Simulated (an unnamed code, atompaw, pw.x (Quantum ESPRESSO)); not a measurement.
From atom to crystal: PAW (atompaw) potential for zirconium (Zr)

atompaw 4.2.0.5 input, output lines left out:

```
Zr 40
GGA-PBE scalarrelativistic loggrid 1500 logderivrange -2 5 176
5 5 4 0 0 0
5 1 0
4 2 2
0 0 0
c
c
c
c
v
c
c
c
v
c
v
3
3.00 2.50 2.48 1.95
y
0.05
n
y
0.45
n
y
0.2
n
y
0.05
n
custom polynom2 7 10 vanderbiltortho besselshape
bessel
3.00
3.00
3.00
3.00
2.95
3.00
3.00
```

Crystal test: fcc Zr in pw.x 7.5, no spin, 13³ k-points, Fermi–Dirac smearing 0.01 Ry, cutoffs 45/450 Ry. The reference is all-electron LAPW (unnamed code) with the same functional, mesh and smearing; V0 and B0 come from Birch–Murnaghan fits to the pressures at five volumes. Errors are pseudo minus all-electron; Δ is the rms difference of the E(V) curves that follow from these fits, minima aligned, over ±6 % about the mean V0. Mesh and smearing are coarse, so the numbers serve the comparison and aren't converged zero-temperature values; the lattice is a test structure that the element need not adopt.

| V (Å³/atom) | P all-electron (GPa) | P pseudo (GPa) |
| --- | --- | --- |
| 22.068 | 5.32 | 7.03 |
| 22.648 | 2.68 | 4.17 |
| 23.229 | 0.31 | 1.58 |
| 23.810 | -1.83 | -0.76 |
| 24.390 | -3.75 | -2.85 |

All-electron: a0 = 4.534 Å (V0 = 23.31 Å³/atom), B0 = 89.0 GPa.

Pseudopotential: mean pressure error (GPa): +1.29; a0 (Å): 4.554; a0 error (%): +0.44; B0 error (%): +4.6; Δ (meV/atom): 6.2.

**Question.** At the middle volume, how do free energy and pressure move when the wave cutoff is lowered (ecutrho held at 450 Ry)?

**Answer.**

```
cutoff (Ry)  shift of F (meV/atom)  shift of P (GPa)
         20                  +43.9             -0.77
         27                  +13.9             +0.15
         36                   +2.1             -0.05
```

The run at the middle volume (84 k-points, 15 iterations) took about 19 s on one core of a shared host (AMD EPYC 9R45 96-Core Processor, 96 threads, 376 GiB, load 35).
